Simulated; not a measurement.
# A series in volume per atom on Cu2O3

Equation of state of a cubic crystal from periodic Kohn-Sham density functional theory without spin; pressure corrected for the finite basis. The results are calculated, by a development build.

Cell of the first row (space group Pn-3m, No. 224):
```
CELL_PARAMETERS angstrom
4.60380 0.00000 0.00000
0.00000 4.60380 0.00000
0.00000 0.00000 4.60380
ATOMIC_POSITIONS crystal
Cu 0.25000 0.25000 0.25000
Cu 0.75000 0.75000 0.25000
Cu 0.75000 0.25000 0.75000
Cu 0.25000 0.75000 0.75000
O 0.50000 0.00000 0.00000
O 0.00000 0.50000 0.00000
O 0.00000 0.00000 0.50000
O 0.50000 0.50000 0.00000
O 0.50000 0.00000 0.50000
O 0.00000 0.50000 0.50000
```

Settings of every row: formula Cu2O3; structure type cubic X2O3; functional PBE; spin treatment none; k mesh 8x8x8; occupation method fermi-dirac; occupation width 0.061225619 eV; wave cutoff 420 eV; datasets soft-1 PAW; density cutoff ratio 4.

Limits: a cubic model structure, not a phase known at ambient conditions; modest k-mesh, values are not fully converged in k; no spin polarisation, a magnetic state may lie lower.

```csv
row,volume per atom (Å³),pressure (GPa),energy above lowest point (meV/atom)
1,9.758,11.674,21.56
2,9.965,7.359,9.3
3,10.173,?,?
4,10.38,0.078,0
5,10.588,-2.983,1.93
6,10.796,-5.712,7.59
7,11.003,-8.141,16.61
```

Question: what pressure and energy above lowest point should row 3 give?

Worked fit of pressure. Take u = (V_r/V)^(2/3) − 1 with V_r = 10.484 Å³ an atom, which is twice the finite (Eulerian) strain; such expansions in the strain, on which the Birch-Murnaghan equation of state is built, carry the rest volume and the bulk modulus. The shown rows have u = 0.049, 0.03443, 0.00667, -0.00656, -0.01936, -0.0317. Least squares give pressure = −1.496 + 231.336 × u + 716.46 × u² + 975 × u³ GPa; a parabola predicts inner rows, each left out in turn, worse (root mean square 0.02 against 0.0026 GPa). The rows lie off it by 0.000, 0.001, -0.001, 0.000, 0.001, -0.001. The pressure vanishes at u = 0.0063, or V = 10.39 Å³ an atom, and there the bulk modulus at fixed shape and fractions is B = −V dP/dV = (2/3)(1 + u) dP/du = 161 GPa. The withheld row has u = 0.02028, so the fit gives −1.496 + 231.336 × (0.02028) + 716.46 × (0.02028)² + 975 × (0.02028)³ = 3.498 GPa.

The calculation gave 3.511 GPa. The fit lies 0.013 GPa (0.066 % of the column's range) below it; its largest miss of a shown row is 0.001 GPa.

Worked fit of energy above lowest point. Take u = (V_r/V)^(2/3) − 1 with V_r = 10.484 Å³ an atom, which is twice the finite (Eulerian) strain; such expansions in the strain, on which the Birch-Murnaghan equation of state is built, carry the rest volume and the bulk modulus. The shown rows have u = 0.049, 0.03443, 0.00667, -0.00656, -0.01936, -0.0317. Least squares give energy above lowest point = 0.46 − 146.54 × u + 11574.4 × u² + 4147 × u³ meV/atom; a parabola predicts inner rows, each left out in turn, worse (root mean square 0.086 against 0.02 meV/atom). The rows lie off it by 0.00, 0.00, 0.00, 0.01, -0.02, 0.01. Its lowest point lies at u = 0.0063, or V = 10.39 Å³ an atom, and the curvature there gives the bulk modulus at fixed shape and fractions, B = (4/9)(1 + u)² E″(u)/V = 162 GPa. The withheld row has u = 0.02028, so the fit gives 0.46 − 146.54 × (0.02028) + 11574.4 × (0.02028)² + 4147 × (0.02028)³ = 2.28 meV/atom.

The calculation gave 2.28 meV/atom. The fit meets it to the printed digit.
